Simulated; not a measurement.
A nudged elastic band was laid between two geometries of CH$_{4}$N$_{2}$O (8 atoms, charge 0, multiplicity 1).

The calculation used an electronic-structure code, RKS PBE-D4/6-31G*.

* movable images: 7
* climbing image: yes
* spring: 5.0 eV/Å²
* optimiser: quadratic models (default)
* start path: through a guess of the saddle point
* force threshold: 0.05 eV/Å
* iteration limit: 60
* end points: relaxed

First end point:

```xyz
8
Properties=species:S:1:pos:R:3
H -1.634 -1.157 0.284
N -0.769 -0.710 0.583
C -0.275 0.162 -0.392
N 1.054 0.542 -0.175
O -0.942 0.556 -1.347
H -0.100 -1.364 0.993
H 1.313 1.347 -0.744
H 1.353 0.625 0.797
```

Last end point:

```xyz
8
Properties=species:S:1:pos:R:3
H -1.871 -0.323 -0.861
N -0.557 -1.040 0.802
C -0.208 -0.140 -0.048
N 1.006 0.518 -0.215
O -1.087 0.249 -1.018
H 0.205 -1.255 1.458
H 0.947 1.386 -0.748
H 1.567 0.605 0.630
```

Problem. Which bonds break or form, and what moves?

Solution. Bonds broken: H1–N2. Bonds formed: H1–O5.

Problem. Give the energies along the band, and the barrier.

Solution. The forces met the threshold. The highest image is number 4 of 0 to 8, 1.87 eV above the first end and 1.10 eV above the last; the last end lies 0.77 eV above the first. A vibrational analysis at the climbing image gives one clearly imaginary mode, 1736i cm⁻¹: a first-order saddle point. The orbitals stay closed-shell, which can raise the energy where a bond breaks towards radicals; this wasn't checked here.

```json
{"image": "0", "path coordinate (Å)": "0.00", "energy (eV)": "0.00", "H1–N2 (Å)": "1.02", "H1–O5 (Å)": "2.46"}
{"image": "1", "path coordinate (Å)": "0.29", "energy (eV)": "0.07", "H1–N2 (Å)": "1.02", "H1–O5 (Å)": "2.30"}
{"image": "2", "path coordinate (Å)": "0.59", "energy (eV)": "0.44", "H1–N2 (Å)": "1.03", "H1–O5 (Å)": "1.99"}
{"image": "3", "path coordinate (Å)": "0.88", "energy (eV)": "1.27", "H1–N2 (Å)": "1.13", "H1–O5 (Å)": "1.64"}
{"image": "4", "path coordinate (Å)": "1.18", "energy (eV)": "1.87", "H1–N2 (Å)": "1.35", "H1–O5 (Å)": "1.32"}
{"image": "5", "path coordinate (Å)": "1.41", "energy (eV)": "1.53", "H1–N2 (Å)": "1.57", "H1–O5 (Å)": "1.11"}
{"image": "6", "path coordinate (Å)": "1.64", "energy (eV)": "1.09", "H1–N2 (Å)": "1.81", "H1–O5 (Å)": "1.01"}
{"image": "7", "path coordinate (Å)": "1.87", "energy (eV)": "0.85", "H1–N2 (Å)": "2.03", "H1–O5 (Å)": "0.99"}
{"image": "8", "path coordinate (Å)": "2.10", "energy (eV)": "0.77", "H1–N2 (Å)": "2.24", "H1–O5 (Å)": "0.98"}
```

Problem. What is the geometry of the highest image?

Solution. 
```xyz
8
Properties=species:S:1:pos:R:3
H -1.612 -0.652 -0.344
N -0.700 -0.896 0.622
C -0.185 0.015 -0.193
N 1.054 0.595 -0.204
O -1.087 0.287 -1.100
H -0.160 -1.418 1.319
H 1.130 1.433 -0.777
H 1.560 0.635 0.677
```

Problem. What are the harmonic wavenumbers there?

Solution. 1736i, 270, 432, 454, 495, 650, 729, 1030, 1062, 1074, 1142, 1532, 1620, 1639, 2064, 3457, 3510, 3619 cm⁻¹.

The run took 2.1 min on 1 thread of Arm Neoverse V1 (shared host), peak memory 0.12 GiB.
